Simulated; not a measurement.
# HfAs, a known structure type with other elements, at an estimated volume

```yaml
crystal:
  lattice:
    - [4.16537, 0.00000, 0.00000]
    - [-2.08269, 3.60732, 0.00000]
    - [0.00000, 0.00000, 5.92839]
  atoms:
    - { symbol: Hf, position: [0.00000, 0.00000, 0.00000] }
    - { symbol: Hf, position: [0.00000, 0.00000, 0.50000] }
    - { symbol: As, position: [0.33333, 0.66667, 0.25000] }
    - { symbol: As, position: [0.66667, 0.33333, 0.75000] }
```

Method: PBE, spin-orbit coupling; PAW, plane waves to 420 eV, 9×9×6 Γ-centred mesh, fermi-dirac occupations (width 0.0878 eV), atoms fixed.

The state carries no moments; the state need not be the lowest.

Formation energy: -0.80 eV an atom against the elements' usual phases (free molecules for gases, crystals otherwise, with no correction for O₂ or N₂), so it is bound against them; other compounds may still compete. Relaxing would lower it.
Electronic structure: It is a metal, with about 1.8 states/eV a cell as the mean within 0.25 eV of the Fermi level, mostly Hf d (85 %).
Charges: Bader charges in e: Hf +1.42, As -1.42. In the mean Hf gives up most and As takes most.
Forces: The forces vanish by the symmetry of the sites.

Origin: a known structure type with other elements, at an estimated volume, so it need not be a known compound.

Cost: the run behind this (4 atoms in its input) took 2.2 min on 2 threads (processor not recorded). The program was a development build.
